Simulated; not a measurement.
The calculation used an electronic-structure code, DFT PBE, scalar-relativistic, plane waves, PAW. Settings: cutoff 420 eV, Γ-centred meshes spaced at most about 0.3 Å⁻¹, and about 0.25 Å⁻¹ or finer for metals (2π included), Gaussian smearing. Spin is collinear in cells that carry moments; the others ran without spin or lost their moments.

These are static total energies at zero pressure.

Question: Order these relaxed structures of CsOs by energy, lowest first, with the energy over the lowest of them.
A.
(parallel moments up to 0.8 μB)
```
CELL_PARAMETERS angstrom
3.09951 0.00000 0.00000
-1.54975 2.68425 0.00000
0.00000 0.00000 6.10248
ATOMIC_POSITIONS crystal
Cs 0.00000 0.00000 0.50000
Os 0.66667 0.33333 0.00000
```

B.
(no moments)
```
CELL_PARAMETERS angstrom
3.71975 0.00000 0.00000
0.00000 3.71975 0.00000
0.00000 0.00000 3.71975
ATOMIC_POSITIONS crystal
Cs 0.00000 0.00000 0.00000
Os 0.50000 0.50000 0.50000
```

Answer: A (0 meV/atom), B (804 meV/atom). Forms: A P-6m2; B caesium chloride type, Pm-3m. Counting all near atoms (those within 1.25 times the shortest distance at each site; a plus sign parts nearer from farther groups): A has Cs 6+6, Os 6+6; B has Cs 8+6, Os 8+6. Both come from invented guesses. Even the lowest of the cells shown lies +2.23 eV/atom against the elements.

Spin–orbit coupling, which can matter for Os, is left out. The magnetic state reached may not be the lowest. Cells relaxed within their symmetry can be saddle points. Some candidate types were left out of the draw beforehand, so a known form may be missing.
